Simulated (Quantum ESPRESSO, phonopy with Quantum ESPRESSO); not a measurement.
# Grüneisen parameters and expansion of ZnO (P6_3mc), part 6 of 9

Aim: how the vibrations of ZnO shift with volume, and the expansion that follows.

Quantum ESPRESSO 7.5; DFT PBE, scalar-relativistic, plane waves, GBRV ultrasoft pseudopotentials.

So far. Step 5 (Zone-centre response): The Born charges sum to zero within 0.018 e; the rest is removed before use. Acoustic frequencies in this log differ from zero by the error of the sum rule, which ph.x does not impose. Step 6 (A displaced supercell): At this level the gap is 0.76 eV on the k-mesh of the self-consistent run, which can miss the band edges.

### 8. Phonons, V/V0 1

This step: DFT PBE, scalar-relativistic, plane waves, GBRV ultrasoft pseudopotentials (phonopy with Quantum ESPRESSO 4.10.0 / 7.5).

Elapsed: 36 min, on 8 threads of Arm Neoverse V1, shared host; 4.6 h of CPU time.

This step gave:

```
point group                              : 6mm
highest frequency                        : 518.9 cm⁻¹
Debye temperature from the second moment : 627 K
lowest frequency on the path             : -0.5 cm⁻¹
zero-point energy                        : 0.2214 eV/cell
```

Phonopy, LO-TO term from ph.x's tensors. Phonon branches along the path, in cm⁻¹:

| point | branch 1 | branch 2 | branch 3 | branch 4 | branch 9 | branch 10 | branch 11 | branch 12 |
| --- | --- | --- | --- | --- | --- | --- | --- | --- |
| Γ | 0 | 0 | 0 | 90 | 398 | 398 | 512 | 515 |
| halfway | 62 | 74 | 111 | 158 | 422 | 451 | 490 | 516 |
| M | 85 | 119 | 127 | 158 | 445 | 462 | 503 | 514 |
| halfway | 116 | 127 | 137 | 168 | 453 | 457 | 492 | 506 |
| K | 128 | 128 | 155 | 192 | 458 | 469 | 469 | 496 |
| halfway | 82 | 88 | 134 | 164 | 431 | 458 | 484 | 512 |
| Γ | 0 | 0 | 0 | 90 | 398 | 398 | 512 | 515 |
| halfway | 39 | 39 | 85 | 85 | 394 | 394 | 513 | 516 |
| A | 68 | 68 | 68 | 68 | 383 | 383 | 519 | 519 |
| halfway | 94 | 94 | 111 | 111 | 414 | 414 | 508 | 508 |
| L | 107 | 107 | 112 | 112 | 425 | 425 | 514 | 514 |
| halfway | 92 | 92 | 151 | 151 | 446 | 446 | 504 | 504 |
| H | 86 | 86 | 180 | 180 | 473 | 473 | 484 | 484 |
| halfway | 102 | 102 | 118 | 118 | 419 | 419 | 506 | 506 |
| A | 68 | 68 | 68 | 68 | 383 | 383 | 519 | 519 |
| jump to L | 107 | 107 | 112 | 112 | 425 | 425 | 514 | 514 |
| halfway | 95 | 107 | 123 | 136 | 440 | 446 | 507 | 517 |
| M | 85 | 119 | 127 | 158 | 445 | 462 | 503 | 514 |
| jump to H | 86 | 86 | 180 | 180 | 473 | 473 | 484 | 484 |
| halfway | 107 | 107 | 164 | 190 | 461 | 478 | 478 | 489 |
| K | 128 | 128 | 155 | 192 | 458 | 469 | 469 | 496 |

Harmonic. Thermo, by row:

| T (K) | F_vib (meV/atom) | S (J/mol-atom/K) | C_V (J/mol-atom/K) |
| --- | --- | --- | --- |
| 0 | 55.35 | 0 | 0 |
| 50 | 55.08 | 1.922 | 4.211 |
| 100 | 52.89 | 6.572 | 9.52 |
| 150 | 48.27 | 11.26 | 13.73 |
| 200 | 41.27 | 15.66 | 16.88 |
| 250 | 32.1 | 19.68 | 19.04 |
| 300 | 20.95 | 23.29 | 20.5 |
| 350 | 8.03 | 26.53 | 21.51 |
| 400 | -6.49 | 29.45 | 22.22 |
| 450 | -22.45 | 32.1 | 22.74 |
| 500 | -39.72 | 34.52 | 23.13 |
| 550 | -58.19 | 36.73 | 23.42 |
| 600 | -77.76 | 38.78 | 23.65 |
| 650 | -98.36 | 40.68 | 23.83 |
| 700 | -119.9 | 42.45 | 23.98 |
| 750 | -142.3 | 44.11 | 24.1 |
| 800 | -165.6 | 45.67 | 24.2 |
| 850 | -189.7 | 47.14 | 24.28 |
| 900 | -214.4 | 48.53 | 24.35 |
| 950 | -239.9 | 49.85 | 24.41 |
| 1000 | -266.1 | 51.1 | 24.46 |

The modes has structure finer than the step of the table below, so its rows give means over 25 cm⁻¹, whole bins alone (the curve runs from -10 to 544 cm⁻¹). Peaks (cm⁻¹: height): O 411.9: 0.0618, 509.6: 0.0813; Zn 94.6: 0.0494, 230.6: 0.0496, 408.4: 0.00841.

Phonopy on the run's constants, 19x19x11 mesh, Gaussian sigma 4.0 cm⁻¹. The modes by wavenumber; means over each step; values in 1/cm⁻¹/cell:

| wavenumber (cm⁻¹) | O | Zn |
| --- | --- | --- |
| 25 | 3.0e-4 | 0.00131 |
| 50 | 0.00116 | 0.00568 |
| 75 | 0.00332 | 0.0203 |
| 100 | 0.00603 | 0.0459 |
| 125 | 0.00408 | 0.0368 |
| 150 | 0.00257 | 0.0265 |
| 175 | 0.00141 | 0.0159 |
| 200 | 0.00104 | 0.0115 |
| 225 | 0.00128 | 0.0384 |
| 250 | 2.4e-4 | 0.0161 |
| 275 | 0 | 9.1e-6 |
| 300 | 0 | 0 |
| 325 | 4.6e-7 | 0 |
| 350 | 0.00104 | 2.3e-4 |
| 375 | 0.0119 | 0.00232 |
| 400 | 0.0431 | 0.00650 |
| 425 | 0.0471 | 0.00559 |
| 450 | 0.0327 | 0.00264 |
| 475 | 0.0134 | 5.0e-4 |
| 500 | 0.0526 | 0.00241 |
| 525 | 0.0166 | 0.00128 |

No LO-TO term. The modes at Γ (shares of kinetic energy by element, %):

| mode | frequency (cm⁻¹) | symmetry | Zn % | O % |
| --- | --- | --- | --- | --- |
| 1 | 0.0 | - | 80 | 20 |
| 2 | 0.0 | - | 80 | 20 |
| 3 | 0.0 | - | 80 | 20 |
| 4 | 89.8 | E2 | 86 | 14 |
| 5 | 89.8 | E2 | 86 | 14 |
| 6 | 245.7 | B1 | 99 | 1 |
| 7 | 347.1 | A1 | 20 | 80 |
| 8 | 367.4 | E1 | 20 | 80 |
| 9 | 367.4 | E1 | 20 | 80 |
| 10 | 398.4 | E2 | 14 | 86 |
| 11 | 398.4 | E2 | 14 | 86 |
| 12 | 512.2 | B1 | 1 | 99 |

Displacements in mode 4 (89.8 cm⁻¹), the largest set to 1:
```
Zn1  0.45 -1.00  0.00
Zn2 -0.45  1.00  0.00
O3   0.36 -0.81  0.00
O4  -0.36  0.81  0.00
```

Displacements in mode 12 (512.2 cm⁻¹), the largest set to 1:
```
Zn1  0.00  0.00 -0.06
Zn2  0.00  0.00  0.06
O3   0.00  0.00 -1.00
O4   0.00  0.00  1.00
```

No mode is imaginary beyond numerical noise along the path.

The time given is that of the 4 pw.x runs on displaced cells behind this step.

### 9. Relaxing at fixed volume, V/V0 1.015

The volume is fixed at the new value while shape and atoms relax, so that only the volume differs between members of the series.

This step: DFT PBE, scalar-relativistic, plane waves, GBRV ultrasoft pseudopotentials (Quantum ESPRESSO 7.5).

System of this step: ZnO. The structure is hexagonal, space group P6_3mc (No. 186). The conventional cell has a = 3.297 Å, b = 3.297 Å, c = 5.323 Å, α = 90.00°, β = 90.00°, γ = 120.00°. Zn has 4 O at 2.01 to 2.02 Å nearest. Nearest to O lie 4 Zn at 2.01 to 2.02 Å. Farther neighbours and most contacts between anions are not listed.

Input file relax.in:

```
&control
   calculation = 'vc-relax'
   prefix = 'x'
   outdir = './tmp'
   pseudo_dir = './pseudo'
   tprnfor = .true.
   tstress = .true.
   forc_conv_thr = 2.0d-05
   etot_conv_thr = 1.0d-07
   nstep = 40
/
&system
   ibrav = 0
   nat = 4
   ntyp = 2
   ecutwfc = 45.0
   ecutrho = 270.0
   occupations = 'fixed'
   nbnd = 28
/
&electrons
   conv_thr = 1.0d-11
   mixing_beta = 0.7
   electron_maxstep = 100
/
&ions
/
&cell
   press_conv_thr = 0.1
   cell_dofree = 'shape'
/
ATOMIC_SPECIES
 Zn     65.3800  Zn.upf
 O      15.9990  O.upf
CELL_PARAMETERS angstrom
     3.297107591    0.000000000    0.000000000
    -1.648553795    2.855378932    0.000000000
     0.000000000    0.000000000    5.322629189
ATOMIC_POSITIONS crystal
 Zn     0.333333333   0.666666667   0.499981833
 Zn     0.666666667   0.333333333  -0.000018167
 O      0.666666667   0.333333333   0.379028167
 O      0.333333333   0.666666667   0.879028167
K_POINTS automatic
 10 10 6 0 0 0
```

Started as:

```bash
$ OMP_NUM_THREADS=1 mpirun -n 8 pw.x -nk 8 -in relax.in > relax.out
```

What it wrote:

```text
[banner, memory and clock lines left out]
Program PWSCF v.7.5

     Message from routine setup:
     using ibrav=0 with symmetry is DISCOURAGED, use correct ibrav instead

     G-vector sticks info

     bravais-lattice index     =            0
     lattice parameter (alat)  =       6.2306  a.u.
     unit-cell volume          =     338.1580 (a.u.)^3
     number of atoms/cell      =            4
     number of atomic types    =            2
     number of electrons       =        52.00
     number of Kohn-Sham states=           28
     kinetic-energy cutoff     =      45.0000  Ry
     charge density cutoff     =     270.0000  Ry
     scf convergence threshold =      1.0E-11
     mixing beta               =       0.7000
     number of iterations used =            8  plain     mixing
     energy convergence thresh.=      1.0E-07
     force convergence thresh. =      2.0E-05
     press convergence thresh. =      1.0E-01
     Exchange-correlation= SLA  PW   PBE  PBE
                           (   1   4   3   4   0   0   0)
     nstep                     =           40

     celldm(1)=   6.230630  celldm(2)=   0.000000  celldm(3)=   0.000000
     celldm(4)=   0.000000  celldm(5)=   0.000000  celldm(6)=   0.000000

     crystal axes: (cart. coord. in units of alat)
               a(1) = (   1.000000   0.000000   0.000000 )
               a(2) = (  -0.500000   0.866025   0.000000 )
               a(3) = (   0.000000   0.000000   1.614333 )

     reciprocal axes: (cart. coord. in units 2 pi/alat)
               b(1) = (  1.000000  0.577350 -0.000000 )
               b(2) = (  0.000000  1.154701  0.000000 )
               b(3) = (  0.000000 -0.000000  0.619451 )

     PseudoPot. # 1 for Zn read from file:
     ./pseudo/Zn.upf
     Pseudo is Ultrasoft, Zval = 20.0
     Using radial grid of  943 points,  6 beta functions with:
                l(1) =   0
                l(2) =   0
                l(3) =   1
[...]
Q(r) pseudized with  8 coefficients,  rinner =    1.100   1.100   1.100
                                                       1.100   1.100

     PseudoPot. # 2 for O  read from file:
     ./pseudo/O.upf
     Pseudo is Ultrasoft + core correction, Zval =  6.0
     Using radial grid of  737 points,  5 beta functions with:
[...]
l(4) =   1
                l(5) =   2
     Q(r) pseudized with  8 coefficients,  rinner =    0.900   0.900   0.900
                                                       0.900   0.900

     atomic species   valence    mass     pseudopotential
     Zn               20.00    65.38000     Zn( 1.00)
     O                 6.00    15.99900     O ( 1.00)

     12 Sym. Ops. (no inversion) found ( 6 have fractional translation)

   Cartesian axes

     site n.     atom                  positions (alat units)
[...]
k =-0.0000 0.4619-0.3097 (  1730 PWs)   bands (ev):

[...]
k = 0.0000-0.5773 0.1032 (  1708 PWs)   bands (ev):

[...]
k = 0.0000-0.5773 0.2065 (  1720 PWs)   bands (ev):

[...]
k = 0.0000-0.5773-0.3097 (  1728 PWs)   bands (ev):

[...]
k = 0.3000 0.5196-0.0000 (  1721 PWs)   bands (ev):

[...]
k = 0.3000 0.5196 0.1032 (  1718 PWs)   bands (ev):

[...]
k = 0.3000 0.5196 0.2065 (  1728 PWs)   bands (ev):

  -115.3890-115.3889 -69.5857 -69.5855 -69.5830 -69.5830 -69.5828 -69.5826
[...]
6.5411   6.8033  14.9482  15.4362

          k = 0.3000 0.5196-0.3097 (  1722 PWs)   bands (ev):

  -115.3889-115.3889 -69.5857 -69.5857 -69.5829 -69.5829 -69.5827 -69.5827
    -8.8872  -8.8872   2.5013   2.5013   2.7573   2.7573   3.1641   3.1641
     3.5708   3.5708   3.9633   3.9633   4.4153   4.4153   5.5446   5.5446
     6.8235   6.8235  15.1950  15.1950

     highest occupied, lowest unoccupied level (ev):     7.9866    8.7237

!    total energy              =    -987.83158277 Ry
     estimated scf accuracy    <          3.1E-15 Ry

     The total energy is the sum of the following terms:
     one-electron contribution =    -820.59905199 Ry
     hartree contribution      =     430.74510752 Ry
     xc contribution           =     -99.14540117 Ry
     ewald contribution        =    -498.83223713 Ry

     convergence has been achieved in   5 iterations

     Forces acting on atoms (cartesian axes, Ry/au):

[...]
atom    3 type  2   force =     0.00000000   -0.00000000    0.00002324
     atom    4 type  2   force =    -0.00000000    0.00000000    0.00002324

     Total force =     0.000046     Total SCF correction =     0.000000

     Computing stress (Cartesian axis) and pressure

          total   stress  (Ry/bohr**3)                   (kbar)     P=      -20.15
[...]
0.00000000  -0.00013678   0.00000000            0.00      -20.12        0.00
   0.00000000   0.00000000  -0.00013733            0.00        0.00      -20.20

     Volume is kept fixed: isostatic pressure set to zero
     Message from routine bfgs:
     history already reset at previous step: exiting
     Energy error            =      4.5E-09 Ry
     Gradient error          =      2.3E-05 Ry/Bohr
     Cell gradient error     =      5.4E-02 kbar

     bfgs failed after   4 scf cycles and   3 bfgs steps, convergence not achieved
     (criteria: energy <  1.0E-07 Ry, force <  2.0E-05 Ry/Bohr, cell <  1.0E-01 kbar)

     End of BFGS Geometry Optimization

     Final enthalpy           =    -987.8315827721 Ry

     File ./tmp/x.bfgs deleted, as requested
Begin final coordinates
     new unit-cell volume =    338.15801 a.u.^3 (    50.10985 Ang^3 )
     density =      5.39347 g/cm^3

CELL_PARAMETERS (angstrom)
[...]
-1.648587076   2.855436576   0.000000000
   0.000000000   0.000000000   5.322414289

ATOMIC_POSITIONS (crystal)
[...]
O                0.6666666670        0.3333333330        0.3790352877
O                0.3333333330        0.6666666670        0.8790352877
End final coordinates

     Writing config-only to output data dir ./tmp/x.save/ :
     XML data file

     XML data file, charge density, pseudopotentials, collected wavefunctions
```

Wall time 22 s (8 MPI ranks).

The run stopped before the relaxation met all its tests.

### 10. Relaxing at fixed volume, V/V0 0.985

Each volume of the series is relaxed in shape and positions, since modes respond to internal strain as well.

relax.in, as its differences from that of step 9:

```diff
@@ -35,5 +35,5 @@
 CELL_PARAMETERS angstrom
-     3.297107591    0.000000000    0.000000000
-    -1.648553795    2.855378932    0.000000000
-     0.000000000    0.000000000    5.322629189
+     3.264298373    0.000000000    0.000000000
+    -1.632149187    2.826965317    0.000000000
+     0.000000000    0.000000000    5.269664191
 ATOMIC_POSITIONS crystal
```

What it wrote:

```text
[banner, memory and clock lines left out]
Program PWSCF v.7.5

     Message from routine setup:
     using ibrav=0 with symmetry is DISCOURAGED, use correct ibrav instead

     G-vector sticks info

     bravais-lattice index     =            0
     lattice parameter (alat)  =       6.1686  a.u.
     unit-cell volume          =     328.1632 (a.u.)^3
     number of atoms/cell      =            4
     number of atomic types    =            2
     number of electrons       =        52.00
[...]
atom    4 type  2   force =     0.00000000   -0.00000000    0.00001459

     Total force =     0.000029     Total SCF correction =     0.000000

     Computing stress (Cartesian axis) and pressure

          total   stress  (Ry/bohr**3)                   (kbar)     P=       18.90
[...]
0.00000000   0.00012835  -0.00000000            0.00       18.88       -0.00
  -0.00000000  -0.00000000   0.00012876           -0.00       -0.00       18.94

     XML data file, charge density, pseudopotentials, collected wavefunctions
[key lines of the parts left out:]
!    total energy              =    -987.83124867 Ry
convergence has been achieved in  14 iterations
```

Elapsed: 47 s, on 8 MPI ranks.

Little changed from the start: no atom moved by 0.005 Å and no cell edge by 0.1 %.

After the last step pw.x solved the final cell once more on a basis chosen for it, which moves the energy without moving the atoms.

### 11. Ground state at this cell, V/V0 0.985

A tight ground state at this cell gives the energy of this member; its pressure is the stress at this cutoff, which can carry an offset from the finite basis.

Input file scf.in:

```
&control
   calculation = 'scf'
   prefix = 'x'
   outdir = './tmp'
   pseudo_dir = './pseudo'
   tprnfor = .true.
   tstress = .true.
/
&system
   ibrav = 0
   nat = 4
   ntyp = 2
   ecutwfc = 45.0
   ecutrho = 270.0
   occupations = 'fixed'
   nbnd = 28
/
&electrons
   conv_thr = 1.0d-12
   mixing_beta = 0.7
   electron_maxstep = 100
/
ATOMIC_SPECIES
 Zn     65.3800  Zn.upf
 O      15.9990  O.upf
CELL_PARAMETERS angstrom
     3.264759694    0.000000000    0.000000000
    -1.632379847    2.827364833    0.000000000
     0.000000000    0.000000000    5.268175056
ATOMIC_POSITIONS crystal
 Zn     0.333333333   0.666666667   0.499946499
 Zn     0.666666667   0.333333333  -0.000053501
 O      0.666666667   0.333333333   0.379063501
 O      0.333333333   0.666666667   0.879063501
K_POINTS automatic
 10 10 6 0 0 0
```

Started as:

```bash
$ OMP_NUM_THREADS=1 mpirun -n 8 pw.x -nk 8 -in scf.in > scf.out
```

What it wrote:

```text
[banner, memory and clock lines left out]
Program PWSCF v.7.5

     Message from routine setup:
     using ibrav=0 with symmetry is DISCOURAGED, use correct ibrav instead

     G-vector sticks info

     bravais-lattice index     =            0
     lattice parameter (alat)  =       6.1695  a.u.
     unit-cell volume          =     328.1632 (a.u.)^3
     number of atoms/cell      =            4
     number of atomic types    =            2
     number of electrons       =        52.00
[...]
atom    4 type  2   force =     0.00000000    0.00000000    0.00001460

     Total force =     0.000029     Total SCF correction =     0.000000

     Computing stress (Cartesian axis) and pressure

          total   stress  (Ry/bohr**3)                   (kbar)     P=       18.90
   0.00012834   0.00000000   0.00000000           18.88        0.00        0.00
   0.00000000   0.00012834   0.00000000            0.00       18.88        0.00
   0.00000000   0.00000000   0.00012875            0.00        0.00       18.94

     XML data file, charge density, pseudopotentials, collected wavefunctions
[key lines of the parts left out:]
!    total energy              =    -987.83124851 Ry
convergence has been achieved in  13 iterations
```

The job ended after 9.8 s (8 MPI ranks).

At this level the gap is 0.78 eV on the k-mesh of the self-consistent run, which can miss the band edges.

### 12. Zone-centre response

In a polar crystal the Born charges and ε∞ give the long-range dipole term that a finite supercell misses. They are those of this k-mesh and were not tested on a denser one; where the gap is small they converge slowly, and the LO modes with them.

Input file ph.in:

```
phonons
&inputph
   prefix = 'x'
   outdir = './tmp'
   fildyn = 'x.dyn'
   tr2_ph = 1.0d-18
   epsil = .true.
/
0.000000000 0.000000000 0.000000000
```

scf.in is that of step 11.

Started as:

```bash
$ OMP_NUM_THREADS=1 mpirun -n 8 ph.x -nk 8 -in ph.in > ph.out
```

What it wrote:

```text
[banner, memory and clock lines left out]
Program PHONON v.7.5

     ./tmp/x.save/

     IMPORTANT: XC functional enforced from input :
     Exchange-correlation= PBE
                           (   1   4   3   4   0   0   0)
     Any further DFT definition will be discarded
     Please, verify this is what you really want

     G-vector sticks info

     Check: negative core charge=   -0.000003
     Reading collected, re-writing distributed wavefunctions in ./tmp/

     Number and degeneracy of irreps per q-point
       N         xq(1)         xq(2)         xq(3)   N irreps
[...]
**************************************************************************

     Mode symmetry, C_6v (6mm)  point group:

     freq (   1-   2) =         -0.9  [cm-1]   --> E_1             I+R
     freq (   3-   3) =         11.0  [cm-1]   --> A_1             I+R
     freq (   4-   5) =         87.9  [cm-1]   --> E_2             R
     freq (   6-   6) =        248.9  [cm-1]   --> B_1
     freq (   7-   7) =        358.5  [cm-1]   --> A_1             I+R
     freq (   8-   9) =        378.8  [cm-1]   --> E_1             I+R
     freq (  10-  11) =        410.3  [cm-1]   --> E_2             R
     freq (  12-  12) =        522.4  [cm-1]   --> B_1
```

The job ended after 9.8 min (8 MPI ranks; 78 min of CPU time).

The Born charges sum to zero within 0.018 e; the rest is removed before use. Acoustic frequencies in this log differ from zero by the error of the sum rule, which ph.x does not impose.

[end of part 6 of 9]

[Logs are printed without paths, hosts, clocks, repeated set-up lines and the standing remarks that a program may print on its own settings, such as how far it seeks lower states.]

[Hosts, paths, dates, database ids (printed as entryN), source tags and the programs' standing remarks are cut or masked in the printed files.]

[A step with changed settings may run another functional than the one named; its input shows which.]

[Of the runs on displaced cells, only some may be shown.]
